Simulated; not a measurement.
A crystal relaxed with r2SCAN has space group C2/m (No. 12) and a = 10.892 Å, b = 3.895 Å, c = 7.787 Å, β = 111.1°.

```csv
atom,site,x,y,z
Ti,4i,0.8865,0.0000,0.8157
O,4i,0.8089,0.5000,0.2808
O,4i,0.5806,0.5000,0.9211
O,4i,0.6515,0.0000,0.2029
Xx,4i,0.8644,0.0000,0.3074
O,4i,0.5771,0.5000,0.4083
```

r2SCAN gives an indirect gap of 3.14 eV, from k = (-0.031, 0.417, 0.229) to Γ; the least direct gap is 3.38 eV at Y₂–Γ (0.40 of the way from Y₂). With HSE06 the valence top lies at k = (-0.031, 0.417, 0.229) and the conduction bottom at Γ, 4.28 eV higher; the smallest vertical gap, at Y₂–Γ (0.40 of the way from Y₂), is 4.53 eV. The PBE0 gap is indirect, 5.03 eV (k = (-0.031, 0.417, 0.229) to Γ), below the direct gap of 5.29 eV at Y₂–Γ (0.40 of the way from Y₂). Meshes: r2SCAN 8×8×4, HSE06 4×4×2, PBE0 4×4×2. r2SCAN's ε∞ is 4.8, 5.2 and 4.9 along x, y and z.

Q: Which element is Xx?
A. Hf
B. Sn
C. Zr

A: C. Xx is Zr: ZrTiO₄ on the sites of the anatase structure (relaxed group C2/m). Around Ti lie 6 O at 1.92–1.99 Å and 1 Ti at 3.04 Å; around O lie 1 Ti at 1.99 Å and 2 Zr at 2.03 Å; around O lie 2 Ti at 1.95–1.97 Å and 1 Zr at 2.07 Å; around O lie 2 Ti at 1.99 Å and 1 Zr at 2.16 Å; around Zr lie 6 O at 2.03–2.16 Å; around O lie 1 Ti at 1.92 Å and 2 Zr at 2.07–2.16 Å.

No spin polarisation and no zero-point or thermal motion; the cell was built from a prototype and may be hypothetical.

Where an edge lies off the special points, it is a point of the mesh or the k point where a search put PBE's edge or least direct gap, reused for the other functionals, whose own edges may lie a little apart.

Coordinates of k points refer to the reciprocal vectors of the primitive cell of the runs.

The meshes of the hybrids are coarse, so their gaps aren't converged to the digits shown.

For a response run the program warns that the ground state's bands aren't all converged, so ε∞ carries an extra error.

Time and hardware: 7 timed runs behind this (inputs of 12 atoms) took 8.8 s to 2.4 min of wall time each (median 24 s), on one NVIDIA H100 GPU, with 2 threads of AMD EPYC 7R13 (Zen 3). For example: PBE band structure, 8.8 s; r2SCAN single point, 10 s; r2SCAN relaxation, 17 s; PBE relaxation, 24 s; PBE0 single point, 61 s; HSE06 single point, 66 s. The times give a sense of scale, and aren't a controlled comparison. The hosts were shared, and the program was a development build.
